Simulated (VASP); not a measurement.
# TlCl in VASP: one cell, several levels of theory

TlCl in the rocksalt structure, under -3.6 % strain along x alone is computed at one geometry. Runs: PBE, r2SCAN. The results are then set beside those of the unnamed code for the same cell. This is a trial cell built on a prototype, not taken from a measured structure, and it needn't be the compound's ground state.

Program: VASP 6.6.1. PAW datasets, plane waves. These are computed values for a spin-unpolarised cell that may be hypothetical; none is a measurement.

## 1. The structure to begin with

The cell comes from an earlier relaxation with r2SCAN in another program, then strained, with the atoms relaxed again.

Space group I4/mmm (No. 139), tetragonal; a = 4.549 Å, c = 6.200 Å in the conventional setting, 32.07 Å³ an atom. Near Tl stand 6 Cl at 3.10–3.22 Å; near Cl stand 6 Tl at 3.10–3.22 Å.

The structure in full:

Space group I4/mmm (No. 139). a = 4.549 Å, b = 4.549 Å, c = 6.200 Å, α = 90.00°, β = 90.00°, γ = 90.00°
```tsv
atom	site	symmetry	x	y	z
Tl	2a	4/mmm	0.0000	0.0000	0.0000
Cl	2b	4/mmm	0.0000	0.0000	0.5000
```

## 2. PBE

File INCAR:

```
ENCUT = 520.000000
SIGMA = 0.020000
EDIFF = 1.00e-07
GGA = PE
PREC = Accurate
IBRION = -1
ISIF = 2
ISMEAR = -1
NBANDS = 17
NELM = 120
NSW = 0
LASPH = .TRUE.
LCHARG = .TRUE.
LELF = .TRUE.
LWAVE = .FALSE.
LREAL = .FALSE.
```

File KPOINTS:

```
KPOINTS created by Atomic Simulation Environment
0
Gamma
8 8 8
0 0 0
```

File KPOINTS_OPT:

```
special points
7
Reciprocal
0.0000000000 0.0000000000 0.0000000000 1
0.5000000000 0.0000000000 0.5000000000 1
0.6250000000 0.2500000000 0.6250000000 1
0.3750000000 0.3750000000 0.7500000000 1
0.5000000000 0.5000000000 0.5000000000 1
0.5000000000 0.2500000000 0.7500000000 1
0.0000000000 0.0000000000 0.5000000000 1
```

File POSCAR:

```
Tl Cl
 1.0000000000000000
     0.0000000000000000    3.2163560132000000    3.2163560132000000
     3.1002455610999999    0.0000000000000000    3.2163560132000000
     3.1002455610999999    3.2163560132000000    0.0000000000000000
 Tl  Cl
   1   1
Cartesian
  0.0000000000000000  0.0000000000000000  0.0000000000000000
  3.1002455610999999  3.2163560132000000  3.2163560132000000
```

Potentials: the recommended PBE PAW datasets, 20 valence electrons in the neutral cell.

The run is started by

```console
> mpirun -np 1 vasp_std
```

Printed to the terminal (iteration lines stand in OSZICAR):

```text
POSCAR found type information on POSCAR TlCl
 POSCAR found :  2 types and       2 ions
 LDA part: xc-table for (Slater+PW92), standard interpolation
 POSCAR, INCAR and KPOINTS ok, starting setup
 FFT: planning ... GRIDC
 FFT: planning ... GRID_SOFT
 FFT: planning ... GRID
 WAVECAR not read
 entering main loop
 Start KPOINTS_OPT (optional k-point list driver)
k-point batch [1-7\7]
```

OSZICAR:

```text
N       E                     dE             d eps       ncg     rms          rms(c)
DAV:   1     0.102330982682E+03    0.10233E+03   -0.98183E+03  2038   0.102E+03
DAV:   2    -0.199046729009E+01   -0.10432E+03   -0.10103E+03  2513   0.227E+02
DAV:   3    -0.638536284664E+01   -0.43949E+01   -0.43838E+01  2346   0.412E+01
DAV:   4    -0.642215955818E+01   -0.36797E-01   -0.36789E-01  2794   0.433E+00
DAV:   5    -0.642270434561E+01   -0.54479E-03   -0.54477E-03  2606   0.496E-01    0.366E+00
DAV:   6    -0.607759639263E+01    0.34511E+00   -0.72117E-01  2374   0.404E+00    0.226E+00
DAV:   7    -0.606651518395E+01    0.11081E-01   -0.15844E-01  2376   0.167E+00    0.129E+00
DAV:   8    -0.607281762822E+01   -0.63024E-02   -0.24107E-02  2261   0.101E+00    0.301E-01
DAV:   9    -0.607201069432E+01    0.80693E-03   -0.63498E-03  2422   0.392E-01    0.766E-02
DAV:  10    -0.607239770200E+01   -0.38701E-03   -0.92936E-04  2351   0.158E-01    0.181E-02
DAV:  11    -0.607243621398E+01   -0.38512E-04   -0.15336E-04  2472   0.624E-02    0.138E-02
DAV:  12    -0.607243781618E+01   -0.16022E-05   -0.19726E-05  2440   0.288E-02    0.103E-02
DAV:  13    -0.607243765493E+01    0.16125E-06   -0.28625E-06  2707   0.852E-03    0.396E-03
DAV:  14    -0.607243780859E+01   -0.15366E-06   -0.64256E-07  2198   0.430E-03    0.474E-04
DAV:  15    -0.607243781011E+01   -0.15148E-08   -0.27134E-08  2237   0.895E-04
   1 F= -.60724378E+01 E0= -.60724378E+01  d E =-.112549E-10
       N       E                     dE             ncg
DAV:   1     0.187194341739E+04   -0.36315E+04      238
DAV:   2     0.115985951337E+04   -0.71208E+03      309
DAV:   3     0.113236509472E+04   -0.27494E+02      286
DAV:   4     0.113216660733E+04   -0.19849E+00      332
DAV:   5     0.113216372474E+04   -0.28826E-02      296
DAV:   6     0.113216365883E+04   -0.65907E-04      347
DAV:   7     0.113216365706E+04   -0.17726E-05      306
DAV:   8     0.113216365701E+04   -0.47656E-07      282
```

The lines after F= are the extra pass for the points of KPOINTS_OPT, at fixed density; their E is not a total energy.

OUTCAR, selected sections:

```text
k-points           NKPTS =     59   k-points in BZ     NKDIM =     59   number of bands    NBANDS=     17

   NELECT =      20.0000    total number of electrons

   dimension x,y,z NGX =    36 NGY =   36 NGZ =   36
   dimension x,y,z NGXF=    72 NGYF=   72 NGZF=   72

  energy-cutoff  :      520.00
  volume of cell :       64.14
      direct lattice vectors                 reciprocal lattice vectors
     0.000000000  3.216356013  3.216356013    -0.161277547  0.155455428  0.155455428
     3.100245561  0.000000000  3.216356013     0.161277547 -0.155455428  0.155455428
     3.100245561  3.216356013  0.000000000     0.161277547  0.155455428 -0.155455428

 k-points in reciprocal lattice and weights: KPOINTS created by Atomic Simulation Env
   0.00000000  0.00000000  0.00000000       0.002
   0.12500000  0.00000000  0.00000000       0.016
   0.25000000  0.00000000  0.00000000       0.016
   0.37500000  0.00000000  0.00000000       0.016
   0.50000000  0.00000000  0.00000000       0.008
   0.12500000  0.12500000  0.00000000       0.008
   0.25000000  0.12500000  0.00000000       0.031
   0.37500000  0.12500000  0.00000000       0.031
[... 51 more k-points ...]

 E-fermi :   2.4502

 k-point     1 :       0.0000    0.0000    0.0000
  band No.  band energies     occupation
      1     -12.0657      2.00000
      2      -7.8271      2.00000
      3      -7.8229      2.00000
      4      -7.8229      2.00000
      5      -7.8126      2.00000
      6      -7.7895      2.00000
      7      -2.0680      2.00000
      8      -0.1164      2.00000
      9       0.0196      2.00000
     10       0.0196      2.00000
     11       8.8611      0.00000
     12       8.8611      0.00000
     13       9.3862      0.00000
     14      10.8586      0.00000
     15      10.8586      0.00000
     16      11.0235      0.00000
     17      11.8940      0.00000

 k-point     2 :       0.1250    0.0000    0.0000
  band No.  band energies     occupation
      1     -12.0386      2.00000
      2      -7.8260      2.00000
      3      -7.8229      2.00000
      4      -7.8203      2.00000
      5      -7.8114      2.00000
      6      -7.7957      2.00000
      7      -2.3218      2.00000
      8      -0.0360      2.00000
      9       0.0372      2.00000
     10       0.3077      2.00000
     11       7.7678      0.00000
     12       8.3334      0.00000
     13       8.7053      0.00000
     14      10.7612      0.00000
     15      11.1946      0.00000
     16      11.2708      0.00000
     17      12.9270      0.00000

 k-point     3 :       0.2500    0.0000    0.0000
  band No.  band energies     occupation
      1     -11.9719      2.00000
      2      -7.8375      2.00000
      3      -7.8293      2.00000
      4      -7.8239      2.00000
      5      -7.7957      2.00000
      6      -7.7940      2.00000
      7      -2.7686      2.00000
      8       0.0565      2.00000
      9       0.0820      2.00000
     10       0.9849      2.00000
     11       6.1412      0.00000
     12       7.4779      0.00000
     13       7.7685      0.00000
     14      10.6967      0.00000
     15      11.9347      0.00000
     16      11.9507      0.00000
     17      14.4912      0.00000

 k-point     4 :       0.3750    0.0000    0.0000
  band No.  band energies     occupation
      1     -11.9029      2.00000
      2      -7.8532      2.00000
      3      -7.8456      2.00000
      4      -7.8285      2.00000
      5      -7.7832      2.00000
      6      -7.7752      2.00000
      7      -3.1074      2.00000
      8       0.1301      2.00000
      9       0.1475      2.00000
     10       1.6825      2.00000
     11       4.8678      0.00000
     12       6.8515      0.00000
     13       7.0846      0.00000
     14      11.0848      0.00000
     15      12.9245      0.00000
     16      12.9894      0.00000
     17      14.3810      0.00000

 k-point     5 :       0.5000    0.0000    0.0000
  band No.  band energies     occupation
      1     -11.8737      2.00000
      2      -7.8597      2.00000
      3      -7.8536      2.00000
      4      -7.8302      2.00000
      5      -7.7773      2.00000
      6      -7.7674      2.00000
      7      -3.2297      2.00000
      8       0.1511      2.00000
      9       0.1867      2.00000
     10       2.0463      2.00000
     11       4.3127      0.00000
     12       6.6269      0.00000
     13       6.8374      0.00000
     14      11.4998      0.00000
     15      13.5687      0.00000
     16      13.7949      0.00000
     17      13.9189      0.00000

 k-point     6 :       0.1250    0.1250    0.0000
  band No.  band energies     occupation
      1     -12.0343      2.00000
      2      -7.8269      2.00000
      3      -7.8203      2.00000
      4      -7.8198      2.00000
      5      -7.8133      2.00000
      6      -7.7872      2.00000
      7      -2.3048      2.00000
      8      -0.1828      2.00000
      9      -0.0354      2.00000
     10       0.4844      2.00000
     11       7.2363      0.00000
     12       8.4960      0.00000
     13       8.9285      0.00000
     14      10.1056      0.00000
     15      11.8462      0.00000
     16      11.9173      0.00000
     17      12.5250      0.00000

 k-point     7 :       0.2500    0.1250    0.0000
  band No.  band energies     occupation
      1     -11.9869      2.00000
      2      -7.8298      2.00000
      3      -7.8262      2.00000
      4      -7.8147      2.00000
      5      -7.8000      2.00000
      6      -7.7853      2.00000
      7      -2.5827      2.00000
      8      -0.1571      2.00000
      9      -0.0349      2.00000
     10       0.8686      2.00000
     11       6.2009      0.00000
     12       7.8079      0.00000
     13       8.2932      0.00000
     14      10.2007      0.00000
     15      12.0666      0.00000
     16      12.5646      0.00000
     17      13.6757      0.00000

[... the tables of k-points 8 to 59 left out ...]

  Total        1.2288731      0.5083627      0.5083627      0.0000000      0.0000000      0.0000000
  in kB       30.6946944     12.6978424     12.6978424      0.0000000      0.0000000      0.0000000
  external PRESSURE =      18.6967930 kB  Pullay stress =       0.0000000 kB

 POSITION                                       TOTAL-FORCE (eV/Angst)
 -----------------------------------------------------------------------------------
      0.00000      0.00000      0.00000         0.000000      0.000000      0.000000
      3.10025      3.21636      3.21636        -0.000000      0.000000      0.000000
 -----------------------------------------------------------------------------------
    total drift:                                0.000000      0.000000      0.000000

  FREE ENERGIE OF THE ION-ELECTRON SYSTEM (eV)
  ---------------------------------------------------
  free  energy   TOTEN  =        -6.0724378101 eV

  energy  without entropy=       -6.0724378101  energy(sigma->0) =       -6.07243781
```

Hardware: 1 MPI rank of Intel Xeon Platinum 8488C, shared host.

The levels at the points of KPOINTS_OPT are read from vasprun.xml.

Band energies at the special points (eV, zero at the top of v, the last band that the electrons fill by count):

```
point    v−1      v     c   c+1
    Γ  -2.03  -2.03  6.81  6.81
    X  -2.65  -2.45  4.89  6.15
    U  -2.28  -1.43  4.33  4.83
    K  -2.28  -1.43  4.33  4.83
    L  -1.86   0.00  2.27  4.58
    W  -2.89  -0.86  4.42  4.87
```

PBE gives a direct gap of 2.27 eV at L. Pressure: 1.87 GPa; the forces vanish within 0.01 eV/Å.

The maps below are laid out on this run's own conventional cell (a, b, c = 4.549, 4.549, 6.200 Å).

Density in a lattice plane of the grid's cell (edges 4.55 and 6.20 Å, at 0.000 of the third edge), which holds Tl and Cl.

Values in e/Å³, 12 rows by 8 columns:
```
3.86 1.80 0.24 0.04 0.02 0.04 0.24 1.80
0.64 0.34 0.08 0.02 0.01 0.02 0.08 0.34
0.16 0.10 0.04 0.01 0.01 0.01 0.04 0.10
0.52 0.30 0.08 0.02 0.01 0.02 0.08 0.30
1.68 1.18 0.21 0.04 0.02 0.04 0.21 1.18
0.02 1.70 0.33 0.05 0.02 0.05 0.33 1.70
1.68 1.18 0.21 0.04 0.02 0.04 0.21 1.18
0.52 0.30 0.08 0.02 0.01 0.02 0.08 0.30
0.16 0.10 0.04 0.01 0.01 0.01 0.04 0.10
0.64 0.34 0.08 0.02 0.01 0.02 0.08 0.34
3.86 1.80 0.24 0.04 0.02 0.04 0.24 1.80
7.59 3.37 0.37 0.05 0.02 0.05 0.37 3.37
```
Columns run along the first of these edges and rows up along the second, over one cell in 8 and 12 even steps from the bottom left corner. Atoms in the plane (fractional): Tl at (0.00, 0.00), Cl at (0.00, 0.50).

ELF in the same plane.

Ten even steps from ' ' (0.00) to '@' (0.88):
```
    ::==++--::          ::--++==::  
::--==++==--..          ..--==++==--
++++====--::..          ..::--====++
--::::::..                  ..::::::
........                      ......
++++==--::..              ..::--==++
@@@@@@%%**--..          ..--**%%@@@@
@@@@@@@@%%**::          ::**%%@@@@@@
**%%@@@@@@##--          --##@@@@@@%%
::++@@@@@@##--..      ..--##@@@@@@++
**%%@@@@@@##--          --##@@@@@@%%
@@@@@@@@%%**::          ::**%%@@@@@@
@@@@@@%%**--..          ..--**%%@@@@
++++==--::..              ..::--==++
........                      ......
--::::::..                  ..::::::
++++====--::..          ..::--====++
::--==++==--..          ..--==++==--
    ::==++--::          ::--++==::  
**....==++==::          ::==++==....
```
Columns run along the first of these edges and rows up along the second, over one cell in 18 and 20 even steps from the bottom left corner. Atoms in the plane (fractional): Tl at (0.00, 0.00), Cl at (0.00, 0.50).

Both are smooth fields of the valence electrons: close to the nuclei they are not physical.

Maxima of ELF outside the ion cores: 0.88 in the shell around Cl, 0.8 Å from Cl.

[end of part 1 of 2]

Wall-clock times with 2 atoms in the input: PBE single point, 79 s; r2SCAN single point, 4.2 min. They ran on one MPI rank of Intel Xeon Platinum 8488C. The times give a sense of scale, and aren't a controlled comparison. The machines were shared with other jobs.
